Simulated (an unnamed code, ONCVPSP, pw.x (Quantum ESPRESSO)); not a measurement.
## Equation-of-state test of one ONCV potential (W (Z = 74))

W, optimised norm-conserving Vanderbilt (ONCV), made with ONCVPSP 4.0.1.1 (patched build) (PBEsol, scalar-relativistic). Core [Kr] 4d10 4f14, reference 5s2 5p6 5d4 6s2. Waves: 5s+6s: rc 1.90 bohr, ncon 4, nbas 8, qcut 5.1 1/bohr, 2 projectors; 5p: rc 2.05 bohr, ncon 4, nbas 7, qcut 6.3 1/bohr, 2 projectors, debl 3.6 Ha; 5d: rc 1.90 bohr, ncon 3, nbas 8, qcut 7.4 1/bohr, local. Local part: the d channel. Core correction: Teter function, fcfact 4.5, rcfact 1.4.

Atomic tests: cutoffs needed: 15 Ha and 21 Ha (the cutoffs (Ha) at which the residual kinetic energy of the hardest occupied pseudo-wave falls to 1 and 0.1 mHa per electron); ghost test: no bound ghost flagged; no localised positive-energy state flagged; largest excitation error: -19 meV (all-electron minus pseudo) for 5s2 5p6 5d4 6s0, out of 4 test configurations.

Crystal test: bcc W in pw.x 7.5, no spin, 15³ k-points, Fermi–Dirac smearing 0.01 Ry, cutoffs 50/200 Ry. The reference is all-electron LAPW (unnamed code) with the same functional, mesh and smearing; V0 and B0 come from Birch–Murnaghan fits to the pressures at five volumes. Errors are pseudo minus all-electron; Δ is the rms difference of the E(V) curves that follow from these fits, minima aligned, over ±6 % about the mean V0. Mesh and smearing are coarse, so the numbers serve the comparison and aren't converged zero-temperature values; the lattice is a test structure that the element need not adopt.

| V (Å³/atom) | P all-electron (GPa) | P pseudo (GPa) |
| --- | --- | --- |
| 14.903 | 18.56 | 13.67 |
| 15.295 | 8.81 | 4.33 |
| 15.687 | 0.22 | -3.89 |
| 16.079 | -7.35 | -11.13 |
| 16.471 | -14.00 | -17.48 |

All-electron: a0 = 3.155 Å (V0 = 15.70 Å³/atom), B0 = 321.1 GPa.

Pseudopotential: mean pressure error (GPa): -4.15; a0 (Å): 3.141; a0 error (%): -0.43; B0 error (%): +0.9; Δ (meV/atom): 14.3.

At the middle volume, how do free energy and pressure move when the wave cutoff is lowered (ecutrho kept at four times it)?

```csv
cutoff (Ry),shift of F (meV/atom),shift of P (GPa)
22,+1111.6,-54.83
30,+77.6,-5.04
40,+4.4,-0.32
```

The run at the middle volume (120 k-points, 8 iterations) took about 8.9 s on one core of a shared host (Intel(R) Xeon(R) 6975P-C, 192 threads, 756 GiB, load 161).
